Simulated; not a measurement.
Input and output of a single-point calculation on WTe2 (2H monolayer) (r2SCAN). The cell was relaxed with r2SCAN and then strained (in-plane biaxial +2.0 %), with the atoms relaxed again with r2SCAN; k points keep the names of the unstrained zone.

```yaml
crystal:
  lattice:
    - [3.6315817623, 0.0, 0.0]
    - [-1.8157908812, 3.145042062, 0.0]
    - [0.0, 0.0, 31.6987057624]
  atoms:
    - { symbol: W, position: [0.3333333333, 0.6666666667, 0.2839232639] }
    - { symbol: Te, position: [0.6666666667, 0.3333333333, 0.3396462506] }
    - { symbol: Te, position: [0.6666666667, 0.3333333333, 0.2282002772] }
  periodic: [true, true, false]
kpoints:
  mp_grid: { grid: [12, 12, 1] }
  band_path:
    path: [[0.0, 0.0, 0.0], [0.5, 0.0, 0.0], [0.3333333333, 0.3333333333, 0.0]]
    npoints: 1
hamiltonian:
  xc: r2scan
scf:
  occupations: { method: fixed }
  n_extra_bands: 4
output:
  forces: true
  stress: true
  eigenvalues: true
```

Some lines of the output have been replaced by numbered gaps.
```
scf.n_extra_bands = 4 over 23 filled bands (N_el = 46.0): the run solves 27 bands
Functional definition: r2SCAN
Crystal: 3 atoms, lattice volume = 362.046 Å³
Basis set: ecut = 500 eV, 9295 PW (Γ)
Symmetry: 12 space group operations
Space group: P-6m2 (ITA 187)
k-points: 19 of 144 (time reversal used)
SCF 1 converged in 7 iterations: F = -24387.110311 eV  dr2 = 6.53e-8
Free energy (F): -24387.110311 eV
[1]
--- Per-component energies (eV) ---
  E_band       = -1450.035928
  E_kinetic    = 811.073290
  E_local      = -105858.966403
  E_nonlocal   = -617.589487
  E_hartree    = 52794.276138
  E_xc         = -478.335453
  E_vxc        = -481.957959
  E_paw        = -17967.466257
  E_vpaw       = -918.336428
  E_vtau       = 27.222473
  E_ewald      = 46929.916213
  E_core_change = -0.018238
--- Forces (eV/Å), atoms counted from 1 ---
  atom   1  W       0.00000      0.00000      0.00000
  atom   2  Te      0.00000      0.00000      0.00221
  atom   3  Te      0.00000      0.00000    -0.00221
--- 2D stress c σ (N/m, compression-positive) ---
[2]
--- Band table (eV; the first three rows and the last of 19) ---
[3]
```

The rows of the band table are 0: (0, 0, 0) = Γ, 1: (0, 0.083, 0), 2: (0, 1/6, 0), 18: (1/3, 1/3, 0) = K.

Q: Give the withheld lines. They hold the Fermi energy and the band table, the stress.

A:
```
[1]
Fermi energy:    -4.946707 eV
[2]
       -2.088359       0.000000       0.000000
        0.000000      -2.088359       0.000000
        0.000000       0.000000       0.000000
  P = ½ c Tr σ = -2.0884 N/m
[3]
  k-point 0: bands = […, -7.0847, -7.0847, -6.6993, -6.1171, -6.1171, -5.2158, -1.9541, -1.9541, -1.6253, -1.6253]
  k-point 1: bands = […, -7.3424, -7.0078, -6.9556, -6.2600, -5.9989, -5.2514, -2.2292, -2.0844, -1.8221, -1.8180]
  k-point 2: bands = […, -8.0082, -7.4584, -6.7915, -6.6046, -6.0158, -5.4141, -2.7589, -2.5301, -2.2591, -1.5218]
  k-point 18: bands = […, -9.7220, -9.0636, -8.3514, -8.1245, -6.7980, -4.9467, -4.0259, -2.4974, -2.0839, -0.4006]
```
The trailing digits, and the zero of the energies, depend on the potentials and thresholds.

r2SCAN gives a direct gap of 0.92 eV at K. Edges are sought over the mesh and the listed points. The mean in-plane stress is -2.09 N/m (compression positive), so r2SCAN would shrink the cell's area.

Command: `dft run input.yaml --threads 2 --pin off --max-ram 20275MiB --backend cpu --events-out ev --progress --plain --runs-dir out`. It took 16 s on 2 threads of AMD EPYC 7R13 Processor (Zen 3) (shared host), load about 2.2 per core; peak host memory 1.4 GiB.

No spin polarisation and no zero-point or thermal motion.

No spin-orbit coupling is included; it can move band edges with weight on the heavy atoms by tenths of an eV.
